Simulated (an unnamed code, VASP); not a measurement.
# TaSi in VASP and in the unnamed code

```
Ta Si
1.0
     3.37698    0.00000    0.00000
     0.00000    3.37698    0.00000
     0.00000    0.00000    3.37698
Ta Si
1 1
Direct
  0.50000 0.50000 0.50000
  0.00000 0.00000 0.00000
```

Alike in both runs: task relaxation of cell and atoms; functional PBE; k mesh 6 × 6 × 6; occupations gaussian, width 0.1 eV; no spin polarisation.

```csv
,VASP,unnamed code
version,VASP 6.6.1,unnamed code
potentials or method,"VASP PAW PBE potentials, release 64 (Ta_pv, Si)","scalar-relativistic, plane waves, PAW"
plane-wave cutoff (eV),600,420
valence electrons in the cell,15,17
```

|  | VASP | unnamed code | unnamed code less VASP |
| --- | --- | --- | --- |
| gap on the k mesh at the Fermi level, each at its own relaxed structure (eV) | none | none | - |
| relaxed volume (Å³/atom) | 15.69 | 15.70 | +0.004 |
| relaxed cell length with the largest relative difference (Å) | 3.154 | 3.155 | +0.0003 |
| energy change over the relaxation (meV/atom) | -327 | -329 | -1.7 |

A gap of «none» marks a metal or a gap that the smearing closes. The two sets of potentials don't hold the same shells in valence.

Caveats: the volume moved by over 15 %. Spin-orbit coupling is left out, which matters for the levels of Ta.

Run times:

|  | VASP | unnamed code |
| --- | --- | --- |
| wall time | not given | 3.2 s |
| run on | 1 core | 1 thread |
| processor | Intel Xeon Platinum 8488C (Sapphire Rapids) | Arm Neoverse V2 |
| launch command | `mpirun -np 1 vasp_std > vasp.out` | `dft run input.yaml --threads 1 --pin off --max-ram 2048MiB --backend cpu --events-out ev --progress --plain --runs-dir out` |

Each run was timed once on a host shared with other jobs, which can slow it. The unnamed code's time covers its whole relaxation, of 5 steps. The unnamed code was a development build. These times show the scale of the cost.
